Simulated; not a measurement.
Input

```yaml
crystal:
  lattice:
    - [4.2814872471, 0.0, 0.0]
    - [-2.1407436236, 3.7078767219, 0.0]
    - [0.0, 0.0, 2.6256488877]
  atoms:
    - { symbol: Rh, position: [0.0, 0.0, 0.0] }
    - { symbol: Rh, position: [0.3333333333, 0.6666666667, 0.5] }
    - { symbol: Rh, position: [0.6666666667, 0.3333333333, 0.5] }
hamiltonian:
  xc: pbesol
  pseudopotentials:
    kind: paw
    paw:
      Rh: "pseudopotentials/Rh.paw"
basis:
  ecutwfc: 420
  fft_grid_basis: typed
kpoints:
  mp_grid: { grid: [11, 11, 16], shift: [0, 0, 0] }
magnetization:
  spin_polarized: false
scf:
  occupations: { method: fermi_dirac, width: 0.1 }
```

Terminal output

```
Warning: the record states the generating functional pbe (its physics header spells it `PBE`), which answers neither for hamiltonian.xc's functional nor for the pbesol family's — results may be inconsistent (PPs are generated against a specific XC)
Engine: dft, x86_64-unknown-linux-gnu
Pseudopotentials: kind: paw
Pseudopotential: Rh, paw, valence charge 17, recommended cutoff 420 eV (normal) 
Functional definition: PBEsol
  exchange = pbesol_x
  correlation = pbesol_c
Crystal: 3 atoms, lattice volume = 41.683 Å³
Basis set: ecut = 420 eV, 795 PW (Γ)
Bands: 31, of which v1, the nominal top of the filled ones, is band 26 counted from 1 (25 counted from 0)
Symmetry: 24 space group operations
Space group: P6/mmm (ITA 191), of the structure as read, at distance tolerance 3.5e-5 Å
k-points: 144 of 1936
Non-local potential: Rh, projectors of the file, l = 0: 3, l = 1: 2, l = 2: 2, l = 3: 1
PAW form: soft (Blöchl's): semilocal exchange-correlation on the pseudo side does not see the compensation charge
PAW frozen core: Rh, regenerated for the run's functional, and the local potential with it (the file was generated under x = pbe(κ = 0.804, μ = 0.2195149727645171), c = pbe(β = 0.06672455060314922))
PAW one-centre angular grid: Rh, 590 points (default); XC on 64 Gauss nodes
Initial density: superposition of atomic densities (neutral atoms: chi_scale 0, normalization atom), corrected by the library's trained network
Initial wavefunctions: pseudopotential atomic-orbital guess
Functional: x = pbesol(κ = 0.804, μ = 0.12345679012345678), c = pbesol(β = 0.046)
SCF iter   1: F=—  HF=-19015.594892 eV  |F-HF|=—  |Δ(HF+E_count)|=         —  Δρ=1.29e-2  dr2=4.98e-2  ethr=1.77e-3  ⟨swp⟩=5.2  Hψ=15696  notcnv=0
SCF iter   2: F=—  HF=-19015.588799 eV  |F-HF|=—  |Δ(HF+E_count)|=   6.09e-3  Δρ=7.00e-3  dr2=1.91e-2  ethr=9.76e-5  ⟨swp⟩=1.3  Hψ=6247  notcnv=0
SCF iter   3: F=—  HF=-19015.585016 eV  |F-HF|=—  |Δ(HF+E_count)|=   3.78e-3  Δρ=7.12e-4  dr2=2.96e-4  ethr=3.75e-5  ⟨swp⟩=2.0  Hψ=5857  notcnv=0
SCF iter   4: F=—  HF=-19015.585011 eV  |F-HF|=—  |Δ(HF+E_count)|=   4.62e-6  Δρ=5.29e-4  dr2=7.54e-5  ethr=5.81e-7  ⟨swp⟩=2.2  Hψ=7385  notcnv=0
SCF iter   5: F=—  HF=-19015.584994 eV  |F-HF|=—  |Δ(HF+E_count)|=   1.72e-5  Δρ=5.44e-5  dr2=7.30e-7  ethr=1.48e-7  ⟨swp⟩=2.2  Hψ=7678  notcnv=0
SCF iter   6: F=-19015.584994 eV  HF=-19015.584994 eV  |F-HF|=1.50e-8  |Δ(HF+E_count)|=   1.58e-8  Δρ=6.73e-6  dr2=1.75e-8  ethr=1.96e-10  ⟨swp⟩=2.1  Hψ=8829  notcnv=0
SCF 1 converged in 6 iterations: F = -19015.584994 eV  dr2 = 1.75e-8
SCF converged after 6 iterations
Free energy (F): -19015.584994 eV
Harris-Foulkes:  -19015.584994 eV  (|F-HF|=1.50e-8)
Internal energy: -19015.405836 eV  (E = F + TS)
E sigma→0 (E₀):  -19015.495415 eV
Entropy (-TS):   -0.179158 eV (-59.719 meV/atom)
Fermi energy:    21.987593 eV
--- Per-component energies (eV) ---
  E_band       = -273.919342
  E_kinetic    = 1720.674859
  E_local      = -4758.614272  (includes V_loc(G=0)·N_el)
  E_nonlocal   = 1071.020382
  E_hartree    = 1671.265980
  E_xc         = -661.515738
  E_vxc        = -833.469613  (∫ρ·V_xc dr)
  E_paw        = -10572.265349  (= ΣΔE_a)
  E_vpaw       = -816.062906  (= ΣTr[D̂ρ^β])
  E_aug_tail   = 0.002560  (compensation charges beyond the density's cutoff)
  E_ewald      = -7486.802859
  E_core_change = 0.828599  (= ΣΔE_core)
  E_smearing   = -0.179158  (= −TS)
  E_closure    = -0.000000  (closes the sum)
  Σ components = -19015.584994   (vs F -19015.584994, Δ=0.00e0)
```

Run time: the run behind this (3 atoms in its input) took 1.9 s on 2 threads (processor not recorded). The program was a development build.
